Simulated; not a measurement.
This Tb₂PbF structure is the end of a relaxation. The cell was found from a structure generator's guess, not taken from experiment.

All numbers below come from DFT PBE, scalar-relativistic, plane waves, PAW, and for the lanthanide a 4f-in-core norm-conserving potential. Cutoff 690 eV, Γ-centred mesh, Gaussian smearing, no spin polarisation.

```
Tb Pb F
1.0
    -2.90725    2.90725    3.44884
     2.90725   -2.90725    3.44884
     2.90725    2.90725   -3.44884
Tb Pb F
2 1 1
Cartesian
  0.0000 2.9073 0.0000
  2.9073 0.0000 0.0000
  0.0000 0.0000 3.4488
  0.0000 0.0000 0.0000
```

Formation energies are uncorrected and refer to the elements' standard structures at the same level (F₂ as a molecule).

Task: Find its symmetry and describe it.

Result: I4/mmm (No. 139). Conventional cell: a = 5.815 Å, c = 6.898 Å. Around Tb lie 2 F at 2.91 Å, 2 Pb at 2.91 Å, 2 Tb at 3.45 Å and 4 Tb at 4.11 Å; around Pb lie 4 Tb at 2.91 Å and 2 F at 3.45 Å; F is surrounded by 4 Tb at 2.91 Å and 2 Pb at 3.45 Å.

Task: How far does it lie from the elements in energy?

Result: −0.81 eV/atom.

Task: Is it a metal?

Result: Yes, bands cross the Fermi level on the 12×12×12 mesh.

The last run used a 12×12×12 mesh for its 4-atom cell and Gaussian smearing of 0.10 eV. These runs have no spin–orbit coupling, which can matter for Pb. An odd number of valence electrons (the lanthanide is held trivalent, its 4f shell in the core) allows no gap without spin; another valence of the lanthanide, a larger cell or a magnetic state could open one. A structure relaxed within its symmetry needn't be a true minimum. Another cell of Tb2PbF relaxed alike, in P4/mmm, lies 186 meV/atom lower, so this cell isn't the stable form at this level.

The lanthanide is trivalent by construction, without f bands, f moments or other valences. The reference runs of the other elements, and any phases without the lanthanide, used 420 eV, which shifts energies against them by under 10 meV/atom. The lanthanide's reference is the lowest of its hcp, dhcp and fcc cells.

Wall-clock times with 4 atoms in the input, where recorded: PBE single point, 5.8 s; PBE cell relaxation (3 runs), 46 s to 4.2 min each. They ran on one thread of Intel Xeon at 2.7 GHz. Launch command: `dft run input.yaml --threads 1 --pin off --max-ram 2560MiB --backend cpu --events-out ev --progress --plain --runs-dir out`. Each time covers all that its run computed. The hosts were shared with other jobs. The program was a development build.
